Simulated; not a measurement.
All numbers below come from an electronic-structure code, DFT PBE, scalar-relativistic, plane waves, PAW. Settings: cutoff 420 eV, Γ-centred meshes spaced at most about 0.3 Å⁻¹, and about 0.25 Å⁻¹ or finer for metals (2π included), Gaussian smearing. No spin polarisation in the final relaxations.

These are static total energies at zero pressure.

Two relaxed structures of Zr₂Al₃N:

A.

```xyz
6
Lattice="2.6702 1.5417 3.8831 -2.6702 1.5417 3.8831 0.0000 -3.0833 3.8831" Properties=species:S:1:pos:R:3 pbc="T T T"
Zr    0.0000    0.0000    7.2303
Zr    0.0000    0.0000    4.4190
Al   -1.3351    0.7708    1.9416
Al    1.3351    0.7708    1.9416
Al    0.0000   -1.5417    1.9416
N     0.0000    0.0000    0.0000
```

B.

```xyz
6
Lattice="2.8170 0.0000 0.0000 0.0000 2.8170 0.0000 0.0000 0.0000 12.8503" Properties=species:S:1:pos:R:3 pbc="T T T"
Zr    1.4085    0.0000    2.6012
Zr    0.0000    1.4085   10.2490
Al    0.0000    0.0000    5.1782
Al    0.0000    0.0000    7.6721
Al    1.4085    1.4085    0.0000
N     1.4085    1.4085    6.4251
```

**Question.** Which form is favoured at zero pressure, and by what margin per atom?

**Answer.** A is lower, by 0.31 eV/atom. A has space group R-3m (No. 166), 16.0 Å³/atom and no gap on its mesh; B has space group P-4m2 (No. 115), 17.0 Å³/atom and no gap. Counting Al or Zr atoms around N (for each partner element, those within 1.25 times its shortest distance or 1.15 times the sum of covalent radii, where it is the nearest in units of that sum or under 1.3; the shortest distance is added where it is long for a bond), A has N 12 from 2.5 Å and B has N 8 from 2.4 Å. The denser one is the lower, and pressure would at first widen the difference. In A, Zr is surrounded by 1 Zr at 2.81 Å, 9 Al at 2.92–3.02 Å, 3 N at 3.13 Å and 3 Zr at 3.26 Å; Al is surrounded by 2 N at 2.48 Å, 4 Al at 2.67 Å and 6 Zr at 2.92–3.02 Å; N is surrounded by 6 Al at 2.48 Å and 6 Zr at 3.13 Å. In B, Zr is surrounded by 4 Zr at 2.82 Å and 4 Al at 2.94–2.96 Å; Al on a site of symmetry 2mm is surrounded by 4 N at 2.35 Å, 1 Al at 2.49 Å, 4 Al at 2.82 Å and 2 Zr at 2.94 Å; around N lie 8 Al at 2.35 Å and 4 N at 2.82 Å; 1 more site not described. Both come from invented guesses. A third cell relaxed alike, in Cmmm, lies 119 meV/atom below the lower of the two.

A magnetic state wasn't ruled out in cells without spin, among them P-4m2. Cells relaxed within their symmetry can be saddle points.

Cost: 3 of the runs behind this (PBE cell relaxation; inputs of 6 atoms) needed 2.9 to 4.2 min of wall time each, on one thread of Arm Neoverse V2. Launch command: `dft run input.yaml --threads 1 --pin off --max-ram 2560MiB --backend cpu --events-out ev --progress --plain --runs-dir out`. The hosts were shared, and the program was a development build.
